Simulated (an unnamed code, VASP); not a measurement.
## CsH (zincblende type (invented)): VASP beside the unnamed code

One calculation is typed for both programs; each brings its own data sets. How far apart do they land? The cell is generated by rule, not measured, and may not be a known phase. The cell is taken from a series of runs on this material, whose earlier steps may have relaxed, scaled, displaced or heated it; both programs get it as it stands.

Calculated with the unnamed code; plane waves, with VASP 6.6.1 beside it; PBE.

## 1. Set-up

The structure is cubic, space group F-43m (No. 216). The conventional cell has a = 6.664 Å, b = 6.664 Å, c = 6.664 Å, α = 90.00°, β = 90.00°, γ = 90.00°. Nearest to Cs lie 4 H at 2.89 Å. Nearest to H lie 4 Cs at 2.89 Å. Farther neighbours are not listed.

Coordinates:

```xyz
2
Lattice="0.0000 3.3322 3.3322 3.3322 0.0000 3.3322 3.3322 3.3322 0.0000" Properties=species:S:1:pos:R:3 pbc="T T T"
Cs    0.0000    0.0000    0.0000
H     4.9983    4.9983    4.9983
```

## 2. VASP: relaxation of cell and atoms, PBE

The relaxed volume is the usual yardstick between codes: in a stiff, nearly cubic crystal its relative difference is about their pressure difference at one cell divided by the bulk modulus.

Lines of VASP's logs that name or quote its potential files are left out.

INCAR reads:

```
SYSTEM = CsH
ALGO = Normal
EDIFF = 1E-6
EDIFFG = -0.005
ENCUT = 600
GGA = PE
IBRION = 2
ISIF = 3
ISMEAR = 0
LASPH = .TRUE.
LCHARG = .FALSE.
LREAL = .FALSE.
LWAVE = .FALSE.
NELM = 80
NSW = 100
PREC = Accurate
SIGMA = 0.02
```

POSCAR reads:

```
CsH
1.0
    0.0000000000      3.3322300000      3.3322300000
    3.3322300000      0.0000000000      3.3322300000
    3.3322300000      3.3322300000      0.0000000000
Cs H
1 1
Direct
    0.0000000000      0.0000000000      0.0000000000
    0.7500000000      0.7500000000      0.7500000000
```

KPOINTS reads:

```
k-points
0
G
  6 6 6
  0 0 0
```

PAW data sets: Cs_sv and H (PBE family, release 64).

The run is started by

```bash
mpirun -np 1 vasp_std > vasp.out
```

Numbers of over 12 decimals in the logs are rounded to 6 here.

What it wrote:

```text
[banner, memory and clock lines left out]
POSCAR found type information on POSCAR CsH
 POSCAR found :  2 types and       2 ions
 LDA part: xc-table for (Slater+PW92), standard interpolation
 POSCAR, INCAR and KPOINTS ok, starting setup
 FFT: planning ... GRIDC
 FFT: planning ... GRID_SOFT
 FFT: planning ... GRID
 WAVECAR not read
 entering main loop
N       E                     dE             d eps       ncg     rms          rms(c)
DAV:   1     0.538332728548E+02    0.53833E+02   -0.43302E+03   288   0.999E+02
DAV:   2    -0.174718834910E+01   -0.55580E+02   -0.53969E+02   415   0.130E+02
DAV:   3    -0.538668277781E+01   -0.36395E+01   -0.36379E+01   310   0.434E+01
DAV:   4    -0.542011111003E+01   -0.33428E-01   -0.33427E-01   459   0.476E+00
DAV:   5    -0.542015579722E+01   -0.44687E-04   -0.44687E-04   354   0.123E-01    0.417E+00
DAV:   6    -0.455419297648E+01    0.86596E+00   -0.11035E+00   294   0.438E+00    0.178E+00
DAV:   7    -0.436779570513E+01    0.18640E+00   -0.12147E+00   301   0.405E+00    0.777E-01
DAV:   8    -0.441010599624E+01   -0.42310E-01   -0.14348E-01   292   0.176E+00    0.458E-01
DAV:   9    -0.440133492765E+01    0.87711E-02   -0.49696E-02   335   0.923E-01    0.728E-02
DAV:  10    -0.440215322406E+01   -0.81830E-03   -0.37703E-03   349   0.298E-01    0.118E-01
DAV:  11    -0.440184091060E+01    0.31231E-03   -0.18526E-03   296   0.175E-01    0.239E-02
DAV:  12    -0.440185897719E+01   -0.18067E-04   -0.99409E-05   360   0.602E-02    0.609E-03
DAV:  13    -0.440185970016E+01   -0.72297E-06   -0.17808E-06   414   0.659E-03
   1 F= -.44018597E+01 E0= -.44018597E+01  d E =-.440186E+01
[...]
2 F= -.44224568E+01 E0= -.44224568E+01  d E =-.205971E-01
[...]
3 F= -.44430373E+01 E0= -.44430373E+01  d E =-.411776E-01
       N       E                     dE             d eps       ncg     rms          rms(c)
DAV:   1    -0.444804982049E+01   -0.50129E-02   -0.10539E-01   290   0.203E+00    0.288E-01
DAV:   2    -0.444438869796E+01    0.36611E-02   -0.48102E-03   306   0.424E-01    0.134E-01
DAV:   3    -0.444323901443E+01    0.11497E-02   -0.41053E-03   311   0.376E-01    0.283E-02
DAV:   4    -0.444323381098E+01    0.52034E-05   -0.20960E-05   295   0.418E-02    0.149E-02
DAV:   5    -0.444323191835E+01    0.18926E-05   -0.69976E-06   317   0.187E-02    0.307E-03
DAV:   6    -0.444323259097E+01   -0.67262E-06   -0.31425E-07   281   0.309E-03
   4 F= -.44432326E+01 E0= -.44432326E+01  d E =-.413729E-01
[... lines that VASP prints between these steps are left out, but for these:]
 ZBRENT: extrapolating
 reached required accuracy - stopping structural energy minimisation
```

Parts of OUTCAR (step 2):

```text
 ion  position               nearest neighbor table
   1  0.000  0.000  0.000-
   2  0.750  0.750  0.750-

----------------------------------------------------------------------------------------

  volume of cell :      74.0005

  direct lattice vectors                    reciprocal lattice vectors
     0.000000000  3.332230000  3.332230000    -0.150049666  0.150049666  0.150049666
     3.332230000  0.000000000  3.332230000     0.150049666 -0.150049666  0.150049666
     3.332230000  3.332230000  0.000000000     0.150049666  0.150049666 -0.150049666

 Following reciprocal coordinates:
            Coordinates               Weight
  0.000000  0.000000  0.000000      1.000000
  0.166667  0.000000  0.000000      8.000000
  0.333333  0.000000  0.000000      8.000000
  0.500000  0.000000  0.000000      4.000000
  0.166667  0.166667  0.000000      6.000000
  0.333333  0.166667  0.000000     24.000000
  0.500000  0.166667  0.000000     24.000000
 -0.333333  0.166667  0.000000     24.000000
 -0.166667  0.166667  0.000000     12.000000
  0.333333  0.333333  0.000000      6.000000
  0.500000  0.333333  0.000000     24.000000
 -0.333333  0.333333  0.000000     12.000000
  0.500000  0.500000  0.000000      3.000000
  0.500000  0.333333  0.166667     24.000000
 -0.333333  0.333333  0.166667     24.000000
 -0.333333  0.500000  0.166667     12.000000
   k-points           NKPTS =     16   k-points in BZ     NKDIM =     16   number of bands    NBANDS=      9
   number of dos      NEDOS =    301   number of ions     NIONS =      2
   total plane-waves  NPLWV =  64000
   dimension x,y,z NGX =    40 NGY =   40 NGZ =   40
   dimension x,y,z NGXF=    80 NGYF=   80 NGZF=   80
   ions per type =               1   1
   NGX,Y,Z   is equivalent  to a cutoff of  14.11, 14.11, 14.11 a.u.
   NGXF,Y,Z  is equivalent  to a cutoff of  28.22, 28.22, 28.22 a.u.
 SYSTEM =  CsH
   PREC   = accura    normal or accurate (medium, high low for compatibility)
   ISTART =      0    job   : 0-new  1-cont  2-samecut
[...]
-----------------------------------------------------------------------------------
      0.00000     -0.00000      0.00000        -0.000000     -0.000000     -0.000000
      5.23180      5.23180      5.23180         0.000000      0.000000      0.000000
 -----------------------------------------------------------------------------------
    total drift:                               -0.000000     -0.000000     -0.000000

  FREE ENERGIE OF THE ION-ELECTRON SYSTEM (eV)
  ---------------------------------------------------
  free  energy   TOTEN  =        -4.4430372659 eV

  energy  without entropy=       -4.4430372659  energy(sigma->0) =       -4.44303727

--------------------------------------- Ionic step        4  -------------------------------------------

 number of electron      10.0000000 magnetization

 Free energy of the ion-electron system (eV)
  ---------------------------------------------------
  PAW double counting   =       470.38491175     -401.94375469
  entropy T*S    EENTRO =        -0.00000000
  ext. energy  EPLUGINS =         0.00000000
  ---------------------------------------------------
  free energy    TOTEN  =        -4.44323259 eV

  energy without entropy =       -4.44323259  energy(sigma->0) =       -4.44323259

 E-fermi :  -0.8860

 val. band max:       -1.0155727864   @ k =  -0.3333   0.5000   0.1667
 cond. band min:       1.8640167605   @ k =   0.5000   0.5000   0.0000
 fundamental gap:      2.8795895469
 Fermi energy:        -0.8860222141

 k-point     1 :       0.0000    0.0000    0.0000
  band No.  band energies     occupation
      1     -22.1354      2.00000
      2      -8.8103      2.00000
      3      -8.8103      2.00000
      4      -8.8103      2.00000
      5      -2.0600      2.00000
      6       3.1991      0.00000
      7       4.0690      0.00000
      8       4.0690      0.00000
      9       4.0690      0.00000

 k-point     2 :       0.1667    0.0000    0.0000
  band No.  band energies     occupation
      1     -22.1292      2.00000
      2      -8.9149      2.00000
      3      -8.8222      2.00000
      4      -8.8222      2.00000
      5      -1.8277      2.00000
      6       2.5482      0.00000
      7       4.2184      0.00000
      8       4.2184      0.00000
      9       5.0570      0.00000

 k-point     3 :       0.3333    0.0000    0.0000
  band No.  band energies     occupation
      1     -22.1166      2.00000
      2      -9.1096      2.00000
      3      -8.8458      2.00000
      4      -8.8458      2.00000
      5      -1.4364      2.00000
      6       2.3794      0.00000
      7       4.1470      0.00000
      8       4.1470      0.00000
      9       5.5205      0.00000

------------------------ aborting loop because EDIFF is reached ----------------------------------------

  FORCE on cell =-STRESS in cart. coord.  units (eV):
  Direction    XX          YY          ZZ          XY          YZ          ZX
  --------------------------------------------------------------------------------------
  augment   -14.07743   -14.07743   -14.07743    -0.00000    -0.00000    -0.00000
  -------------------------------------------------------------------------------------
  Total        0.0038850      0.0038850      0.0038850     -0.0000000      0.0000000      0.0000000
  in kB        0.0726594      0.0726594      0.0726594     -0.0000000      0.0000000      0.0000000
  external PRESSURE =       0.0726594 kB  Pullay stress =       0.0000000 kB

 VOLUME and BASIS-vectors are now :
 -----------------------------------------------------------------------------
  energy-cutoff  :      600.00
  volume of cell :       85.67
      direct lattice vectors                 reciprocal lattice vectors
    -0.000000000  3.498854048  3.498854048    -0.142903932  0.142903932  0.142903932
     3.498854048 -0.000000000  3.498854048     0.142903932 -0.142903932  0.142903932
     3.498854048  3.498854048  0.000000000     0.142903932  0.142903932 -0.142903932

 POSITION                                       TOTAL-FORCE (eV/Angst)
 -----------------------------------------------------------------------------------
      3.49885      6.99771      3.49885         0.000000     -0.000000      0.000000
      5.24828      5.24828      5.24828        -0.000000      0.000000     -0.000000
 -----------------------------------------------------------------------------------
    total drift:                               -0.000000     -0.000000     -0.000000

  FREE ENERGIE OF THE ION-ELECTRON SYSTEM (eV)
  ---------------------------------------------------
  free  energy   TOTEN  =        -4.4432325910 eV

  energy  without entropy=       -4.4432325910  energy(sigma->0) =       -4.44323259

 reached required accuracy - stopping structural energy minimisation

[... 13 further parts left out ...]
```

## 3. The unnamed code: relaxation of cell and atoms, PBE

The unnamed code runs on its default PAW (the set named soft_2) files.

The same cell, functional, mesh and smearing now go to the unnamed code, which takes its cutoff from its data sets.

input.yaml reads:

```yaml
crystal:
  lattice:
    - [0.0, 3.33223, 3.33223]
    - [3.33223, 0.0, 3.33223]
    - [3.33223, 3.33223, 0.0]
  atoms:
    - { symbol: Cs, position: [0.0, 0.0, 0.0] }
    - { symbol: H, position: [0.75, 0.75, 0.75] }
kpoints:
  mp_grid: { grid: [6, 6, 6] }
hamiltonian:
  xc: pbe
scf:
  occupations: { method: gaussian, width: 0.02 }
output:
  forces: true
  stress: true
  eigenvalues: true
relax:
  adjacent_minimum: "off"
  f_tol: 0.005
  max_steps: 80
  cell: { stress_tol: 0.05 }
```

The run is started by

```bash
dft run input.yaml --threads 2 --pin off --max-ram 5120MiB --backend cpu --events-out ev --progress --plain --runs-dir out
```

What it wrote:

```text
Engine: dft, aarch64-unknown-linux-gnu
Pseudopotentials: kind: paw
Pseudopotential: Cs, paw, valence charge 9, recommended cutoff 420 eV (normal), Cs.paw
Pseudopotential: H, paw, valence charge 1, recommended cutoff 420 eV (normal), H.paw
Functional definition: PBE
  parameter kappa = 0.804
  parameter beta = 0.066725
  exchange = pbe_x(kappa = kappa, mu = beta*pi^2/3)
  correlation = pbe_c(beta = beta)
Crystal: 2 atoms, lattice volume = 74.001 Å³
Basis set: ecut = 420 eV, 1459 PW (Γ), exchange–correlation on 64×64×64 points (8 copies of the dense FFT grid, shifted against one another)
Bands: 9, of which v1, the nominal top of the filled ones, is band 5 counted from 1 (4 counted from 0)
Symmetry: 24 space group operations
Space group: F-43m (ITA 216), of the structure as read, at distance tolerance 4.2e-5 Å
k-points: 16 of 216 (time reversal used)
Non-local potential: Cs, projectors of the file, l = 0: 3, l = 1: 2, l = 2: 2, l = 3: 2
Non-local potential: H, projectors of the file, l = 0: 2, l = 1: 1
PAW form: soft (Blöchl's): semilocal exchange-correlation on the pseudo side does not see the compensation charge
PAW one-centre angular grid: Cs, 194 points (default); XC on 64 Gauss nodes
PAW one-centre angular grid: H, 110 points (default); XC on 64 Gauss nodes
Initial density: superposition of atomic densities (neutral atoms: chi_scale 0, normalization atom), corrected by the library's trained network
Initial wavefunctions: pseudopotential atomic-orbital guess
Functional: x = pbe(κ = 0.804, μ = 0.219515), c = pbe(β = 0.066725)
SCF iter   1: F=—  HF=-5686.807007 eV  |F-HF|=—  |Δ(HF+E_count)|=         —  Δρ=9.91e-4  dr2=1.13e-3  ethr=1.77e-3  ⟨swp⟩=6.2  Hψ=1217  notcnv=0
preconditioner: auto → none  [insulator: Δε(μ)=2.779 eV  Ē_g=11.180 eV  σ=0.020 eV  W_gap=1.00  n_scr=14 (ndim 8)  ℏωp=12.2 eV  f_vac=0.132  D(μ)=0.00/eV (n_scr^D=0)  ε∞_Penn≈2.2]
SCF iter   2: F=—  HF=-5686.807637 eV  |F-HF|=—  |Δ(HF+E_count)|=   6.30e-4  Δρ=4.87e-4  dr2=1.75e-4  ethr=1.13e-5  ⟨swp⟩=2.1  Hψ=397  notcnv=0
SCF iter   3: F=—  HF=-5686.807911 eV  |F-HF|=—  |Δ(HF+E_count)|=   2.73e-4  Δρ=1.59e-4  dr2=1.93e-5  ethr=1.75e-6  ⟨swp⟩=2.9  Hψ=271  notcnv=0
SCF iter   4: F=—  HF=-5686.807962 eV  |F-HF|=—  |Δ(HF+E_count)|=   5.14e-5  Δρ=2.57e-5  dr2=3.82e-7  ethr=1.93e-7  ⟨swp⟩=2.1  Hψ=260  notcnv=0
iter 5 did not close the SCF: its close was put off for the readings that it lacked (scf_convergence_deferred on its scf_iter line)
SCF iter   5: F=-5686.807963 eV  HF=-5686.807963 eV  |F-HF|=2.17e-7  |Δ(HF+E_count)|=   8.48e-7  Δρ=9.75e-6  dr2=4.68e-8  ethr=3.82e-9  ⟨swp⟩=2.1  Hψ=215  notcnv=0
SCF iter   6: F=-5686.807963 eV  HF=-5686.807963 eV  |F-HF|=4.60e-9  |Δ(HF+E_count)|=   2.47e-7  Δρ=8.85e-7  dr2=4.44e-10  ethr=4.68e-10  ⟨swp⟩=2.8  Hψ=517  notcnv=0
SCF 1 converged in 6 iterations: F = -5686.807963 eV  dr2 = 4.44e-10
  greatest PAW one-centre occupation: 0.927 electrons in one spin orbital (limit 2), on the Cs atom at site 0 (counted from 0), in its partial waves of l = 0
relax step   1: F+E_penalty+E_count = -5686.80796336 eV  Δ(F+E_penalty+E_count) = +0.000e0 eV  max|allowed force component| = 4.554e-17 eV/Å  Δτ_max = 0.0000 Å  P = +1.231 GPa  Ω = 74.001 Å³  (6 SCF iters, dr2 threshold 1.00e-7 eV, accepted)
[...]
relax step   2: F+E_penalty+E_count = -5686.83632974 eV  Δ(F+E_penalty+E_count) = -2.837e-2 eV  max|allowed force component| = 4.673e-17 eV/Å  Δτ_max = 0.0000 Å  P = +0.575 GPa  Ω = 79.259 Å³  energy of the carried Pulay correction = -7.757e-4 eV  (5 SCF iters, dr2 threshold 2.00e-7 eV, accepted)
[...]
relax step   3: F+E_penalty+E_count = -5686.84595803 eV  Δ(F+E_penalty+E_count) = -9.628e-3 eV  max|allowed force component| = 2.649e-17 eV/Å  Δτ_max = 0.0000 Å  P = +0.077 GPa  Ω = 84.524 Å³  energy of the carried Pulay correction = -1.501e-3 eV  (4 SCF iters, dr2 threshold 2.00e-7 eV, accepted)
[...]
relax step   4: F+E_penalty+E_count = -5686.84606980 eV  Δ(F+E_penalty+E_count) = -1.118e-4 eV  max|allowed force component| = 1.840e-17 eV/Å  Δτ_max = 0.0000 Å  P = +0.007 GPa  Ω = 85.402 Å³  energy of the carried Pulay correction = -1.617e-3 eV  (5 SCF iters, dr2 threshold 1.49e-8 eV, accepted)
[...]
relax step   5: F+E_penalty+E_count = -5686.84838615 eV  Δ(F+E_penalty+E_count) = -2.316e-3 eV  max|allowed force component| = 2.174e-17 eV/Å  Δτ_max = 0.0000 Å  P = +0.027 GPa  Ω = 85.402 Å³  stress off target by 2.74e-2 GPa  SCF on the basis re-selected at this cell (its energy is not comparable with the rows above)  (5 SCF iters)
basis re-selected at this cell: Δ(F+E_penalty+E_count) = -2.316e-3 eV, ΔP = +0.021 GPa vs the last step (what re-selecting the basis moved, of the pressure what is left beyond the Pulay correction that the steps carried, after the strain that the cell walked since its last selection, with what the two solves' SCF thresholds leave and, on support functions, any second-order correction that the steps lacked; it is no measure of the basis error at this ecutwfc). The dense FFT grid was sized anew with the basis: this SCF ran on 36×36×36 points, the steps before it on 32×32×32, so part of this shift can come from that change (see relax.cell in the input reference). [rest of the remark cut]
SCF converged after 5 iterations
Free energy (F): -5686.848386 eV
Harris-Foulkes:  -5686.848386 eV  (|F-HF|=1.06e-9)
Internal energy: -5686.848386 eV  (E = F + TS)
E sigma→0 (E₀):  -5686.848386 eV
Fermi energy:    2.851792 eV
--- Per-component energies (eV) ---
  E_band       = -76.211883
  E_kinetic    = 155.186431
  E_local      = -338.363322  (includes V_loc(G=0)·N_el)
  E_nonlocal   = 31.434166
  E_hartree    = 117.375439
  E_xc         = -183.266995
  E_vxc        = -137.968487  (∫ρ·V_xc dr)
  E_paw        = -5067.130483  (= ΣΔE_a)
  E_vpaw       = -21.250485  (= ΣTr[D̂ρ^β])
  E_aug_tail   = -0.001080  (compensation charges beyond the density's cutoff)
  E_ewald      = -402.082543
  E_smearing   = -0.000000  (= −TS)
  E_closure    = -0.000000  (closes the sum)
  Σ components = -5686.848386   (vs F -5686.848386, Δ=0.00e0)
--- Forces (eV/Å), atoms counted from 1 ---
  atom   1  Cs     0.00000000    -0.00000000     0.00000000
  atom   2  H      0.00000000    -0.00000000     0.00000000
  max |Σ_I F_I| component: 4.44e-17 eV/Å
--- Stress (GPa, compression-positive) ---
        0.027449      -0.000000      -0.000000
       -0.000000       0.027449       0.000000
       -0.000000      -0.000000       0.027449
  P = ⅓ Tr σ = 0.0274 GPa (0.274 kbar)
--- Band table (eV; the first three rows and the last of 16) ---
  k-point 0: bands = ["-19.6960", "-6.3732", "-6.3732", "-6.3732", "0.3614", "5.5793", "6.4989", "6.4989", "6.4989"]
  k-point 1: bands = ["-19.6896", "-6.4790", "-6.3852", "-6.3852", "0.5948", "4.9587", "6.6453", "6.6453", "7.4557"]
  k-point 2: bands = ["-19.6768", "-6.6759", "-6.4090", "-6.4090", "0.9879", "4.8053", "6.5745", "6.5745", "7.8728"]
  k-point 15: bands = ["-19.6619", "-6.7004", "-6.5641", "-6.5057", "1.4114", "4.7254", "5.6994", "7.0154", "9.1132"]
--- Relaxed structure (4 steps of the walk, 4 accepted, 1 SCFs on fresh bases) ---
  F+E_penalty+E_count = -5686.84838615 eV   max|allowed force component| = 2.174e-17 eV/Å   (the final SCF, on the basis selected at the relaxed cell)
  cell:  # Å, volume = 85.4019 Å³
    - [0, 3.495258, 3.495258]
    - [3.495258, 0, 3.495258]
    - [3.495258, 3.495258, 0]
  atoms:
    - { symbol: Cs, position: [0, 0, 0] }
    - { symbol: H, position: [0.750000, 0.750000, 0.750000] }
```

Run time: 7.4 s. Hardware: 2 threads of Arm Neoverse N1, shared host.

## 4. Side by side

Known differences besides the potentials themselves: the cutoff is 420 eV in the unnamed code and 600 eV in VASP; the unnamed code adds a Pulay correction to the stress that steers its cell, VASP none. Total energies have different zeros and are not compared.

Both answers:

```
                                         quantity  unnamed  VASP  difference
                                      volume (Å³)   85.40  85.67     -0.31 %
edge a after relaxation, in the typed setting (Å)   4.943  4.948     -0.10 %
```

## 5. What came out

```json
{
 "difference in volume (relaxation of cell and atoms, PBE)": "-0.31 %"
}
```

In words: The difference in volume is -0.31 % (relaxation of cell and atoms, PBE), within the 1.2 % picked in this series as the mark of a large difference, as far as the stopping tolerances let one tell. Such differences can come from data sets, numerical settings and the points named under the comparisons, not from the functional's error against experiment.

[Lines on the potential files, build, host, timing and source positions are cut from VASP's logs without a mark.]

[Logs are printed without paths, hosts, clocks, repeated set-up lines and the standing remarks that a program may print on its own settings, such as how far it seeks lower states.]

[Hosts, paths, dates, database ids (printed as entryN), source tags and the programs' standing remarks are cut or masked in the printed files.]

[VASP runs that did not converge can be left out without a line of their own.]
